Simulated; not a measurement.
Fluorite ZrO₂ at its r2SCAN geometry: many-body runs on a coarse mesh, with settings drawn wide and some wrong on purpose. No gap below is converged. No spin polarisation and no zero-point or thermal motion.

The first input:
```yaml
crystal:
  lattice:
    - [0.0, 2.5447135875, 2.5447135875]
    - [2.5447135875, 0.0, 2.5447135875]
    - [2.5447135875, 2.5447135875, 0.0]
  atoms:
    - { symbol: Zr, position: [0.0, 0.0, 0.0] }
    - { symbol: O, position: [0.25, 0.25, 0.25] }
    - { symbol: O, position: [0.75, 0.75, 0.75] }
kpoints:
  mp_grid: { grid: [4, 4, 4] }
hamiltonian:
  xc: pbe
scf:
  occupations: { method: fixed }
gw:
  n_empty_bands: 60
  ecut_chi: 80
  qp_bands: [v1, c1]
  qp_kpoints: band_edges
  screening: { model: contour_deformation }
  q_mesh: [1, 1, 1]
```

Q: How does it end?

A: It runs. The PBE gap over the mesh, 3.36 eV, becomes 4.73 eV, with 72 bands summed and 59 plane waves in the screening. A single q point can't stand for the zone.
```
--- G₀W₀: contour deformation, 6 samples at zero and on the imaginary axis and 1 off it, 1 q-point, 60 empty bands' worth ---
    ik  band        ε_KS         Σx   Σc(E_QP)       V_xc       Z   E_QP_lin       E_QP  E_QP is
     0    12     11.6249   -28.1823     6.6287   -21.0435  0.7296    11.1104    11.1148  root
     0    13     15.5186    -9.0098    -6.9351   -16.8849  0.7614    16.4738    16.4585  root
     2    12     10.5172   -27.3769     6.3799   -20.4773  0.7302     9.9929     9.9975  root
     2    13     16.1554    -9.4776    -7.0440   -17.6125  0.7590    17.2673    17.2462  root
     3    12     11.5840   -28.5594     6.7142   -21.3270  0.7284    11.0612    11.0658  root
     3    13     16.1376    -9.3500    -7.0455   -17.4101  0.7599    17.1703    17.1521  root
     5    12     11.5557   -28.1727     6.3753   -21.3836  0.7297    11.1390    11.1419  root
     5    13     15.9660    -9.3746    -6.8413   -17.1919  0.7602    16.9582    16.9419  root
     6    12     12.1579   -28.6651     6.5292   -21.7093  0.7260    11.7284    11.7314  root
     6    13     15.9606   -10.0197    -6.2087   -17.0654  0.7592    16.8086    16.7975  root
     7    12     11.9563   -28.9978     7.0405   -21.4915  0.7259    11.4868    11.4905  root
     7    13     16.6040   -10.8895    -6.3714   -18.3116  0.7568    17.6728    17.6546  root
```
The points are ik 0 = (0, 0, 0) (Γ), ik 2 = (0, 0, -1/2), ik 3 = (0, 1/4, 1/4), ik 5 = (0, 1/4, -1/4), ik 6 = (0, -1/2, -1/2), ik 7 = (1/4, -1/2, -1/4); band 12 is the last filled one.

Q: And with these blocks in place of the first input's?
```yaml
hamiltonian:
  xc: hse06
gw:
  n_empty_bands: 60
  ecut_chi: 80
  qp_bands: [v1, c1]
  qp_kpoints: band_edges
  screening: { model: godby_needs }
```

A: It runs. The HSE06 gap over the mesh, 4.98 eV, becomes 5.15 eV, with 72 bands summed and 59 plane waves in the screening.
```
--- G₀W₀: ω_p = 31.6876 eV, 64 q-points, 60 empty bands' worth ---
    ik  band        ε_KS         Σx   Σc(E_QP)       V_xc       Z   E_QP_lin       E_QP  E_QP is
     0    12     10.5679   -26.2154     4.5087   -22.1744  0.8174    11.0348    11.0357  root
     0    13     16.1378   -10.0156    -5.0189   -15.7660  0.8519    16.8713    16.8692  root
     2    12      9.3466   -25.9953     4.6344   -21.7254  0.8158     9.7106     9.7111  root
     2    13     16.8199   -10.4793    -5.1237   -16.4021  0.8486    17.6218    17.6191  root
     3    12     10.5203   -26.4833     4.5238   -22.4532  0.8166    11.0130    11.0140  root
     3    13     16.8284   -10.1674    -5.2637   -16.2012  0.8483    17.6011    17.5985  root
     5    12     10.4964   -26.4870     4.4833   -22.5074  0.8167    10.9989    11.0000  root
     5    13     16.5749   -10.3324    -4.8609   -15.9500  0.8509    17.3339    17.3317  root
     6    12     11.1576   -26.7120     4.4885   -22.7832  0.8170    11.7160    11.7173  root
     6    13     16.5331   -10.5754    -4.5053   -15.8148  0.8484    17.2693    17.2672  root
     7    12     10.9376   -26.5538     4.5084   -22.5788  0.8166    11.4698    11.4710  root
     7    13     17.2330   -11.5392    -4.5596   -16.9494  0.8429    18.0867    18.0837  root
```
The points are ik 0 = (0, 0, 0) (Γ), ik 2 = (0, 0, -1/2), ik 3 = (0, 1/4, 1/4), ik 5 = (0, 1/4, -1/4), ik 6 = (0, -1/2, -1/2), ik 7 = (1/4, -1/2, -1/4); band 12 is the last filled one.

Q: And with these blocks in place of the first input's?
```yaml
gw:
  n_empty_bands: 30
  ecut_chi: 40
  qp_bands: [v1, c1]
  qp_kpoints: band_edges
  screening: { model: contour_deformation }
```

A: It runs. The PBE gap over the mesh, 3.36 eV, becomes 4.88 eV, with 42 bands summed and 15 plane waves in the screening.
```
--- G₀W₀: contour deformation, 6 samples at zero and on the imaginary axis and 1 off it, 64 q-points, 30 empty bands' worth ---
    ik  band        ε_KS         Σx   Σc(E_QP)       V_xc       Z   E_QP_lin       E_QP  E_QP is
     0    12     11.6249   -26.1603     4.8972   -21.0435  0.7726    11.4048    11.4054  root
     0    13     15.5186   -10.3887    -5.0727   -16.8849  0.8067    16.9664    16.9421  root
     2    12     10.5172   -25.9394     5.1598   -20.4773  0.7617    10.2134    10.2148  root
     2    13     16.1554   -10.8718    -5.2207   -17.6125  0.7999    17.7064    17.6753  root
     3    12     11.5840   -26.4392     4.9386   -21.3270  0.7716    11.4100    11.4104  root
     3    13     16.1376   -10.5196    -5.3796   -17.4101  0.7985    17.6802    17.6486  root
     5    12     11.5557   -26.4320     4.9083   -21.3836  0.7716    11.4154    11.4157  root
     5    13     15.9660   -10.8151    -4.9486   -17.1919  0.8049    17.4191    17.3941  root
     6    12     12.1579   -26.6727     4.8694   -21.7093  0.7758    12.0639    12.0641  root
     6    13     15.9606   -11.1837    -4.5761   -17.0654  0.8032    17.2860    17.2662  root
     7    12     11.9563   -26.5178     4.8904   -21.4915  0.7744    11.8203    11.8205  root
     7    13     16.6040   -12.2125    -4.6657   -18.3116  0.7928    18.0652    18.0374  root
```
The points are ik 0 = (0, 0, 0) (Γ), ik 2 = (0, 0, -1/2), ik 3 = (0, 1/4, 1/4), ik 5 = (0, 1/4, -1/4), ik 6 = (0, -1/2, -1/2), ik 7 = (1/4, -1/2, -1/4); band 12 is the last filled one.

Q: And with these blocks in place of the first input's?
```yaml
hamiltonian:
  xc: lda
gw:
  n_empty_bands: 60
  ecut_chi: 80
  qp_bands: [v1, c1]
  qp_kpoints: band_edges
  screening: { model: contour_deformation }
```

A: It runs. The LDA gap over the mesh, 3.25 eV, becomes 4.71 eV, with 72 bands summed and 59 plane waves in the screening.
```
--- G₀W₀: contour deformation, 6 samples at zero and on the imaginary axis and 1 off it, 64 q-points, 60 empty bands' worth ---
    ik  band        ε_KS         Σx   Σc(E_QP)       V_xc       Z   E_QP_lin       E_QP  E_QP is
     0    12     11.2474   -26.0786     4.7864   -21.1763  0.7605    11.1313    11.1315  root
     0    13     15.0387   -10.3139    -5.4644   -17.2143  0.8015    16.4998    16.4746  root
     2    12     10.1331   -25.8752     5.0006   -20.6435  0.7515     9.9012     9.9020  root
     2    13     15.6957   -10.8039    -5.6254   -17.9322  0.7937    17.2293    17.1985  root
     3    12     11.2129   -26.3769     4.8123   -21.4704  0.7596    11.1186    11.1188  root
     3    13     15.6716   -10.4340    -5.7965   -17.7235  0.7928    17.1963    17.1647  root
     5    12     11.1863   -26.3752     4.7662   -21.5320  0.7597    11.1092    11.1093  root
     5    13     15.4947   -10.7572    -5.3116   -17.5084  0.7987    16.9600    16.9342  root
     6    12     11.7906   -26.6146     4.7500   -21.8349  0.7627    11.7609    11.7609  root
     6    13     15.4508   -11.1255    -4.8891   -17.3828  0.7963    16.8412    16.8190  root
     7    12     11.5871   -26.4579     4.7823   -21.6204  0.7616    11.5319    11.5319  root
     7    13     16.1320   -12.2047    -4.9714   -18.6227  0.7844    17.6074    17.5786  root
```
The points are ik 0 = (0, 0, 0) (Γ), ik 2 = (0, 0, -1/2), ik 3 = (0, 1/4, 1/4), ik 5 = (0, 1/4, -1/4), ik 6 = (0, -1/2, -1/2), ik 7 = (1/4, -1/2, -1/4); band 12 is the last filled one.

Timing: 4 timed runs behind this (inputs of 3 atoms) took 0.64 to 8.2 s of wall time each, on 4 threads of Arm Neoverse V2. Launch command: `dft run input.yaml --threads 4 --pin off --max-ram 3686MiB --backend cpu --events-out ev --progress --plain --runs-dir out`. The hosts were shared, so the times are rough. The program was a development build.
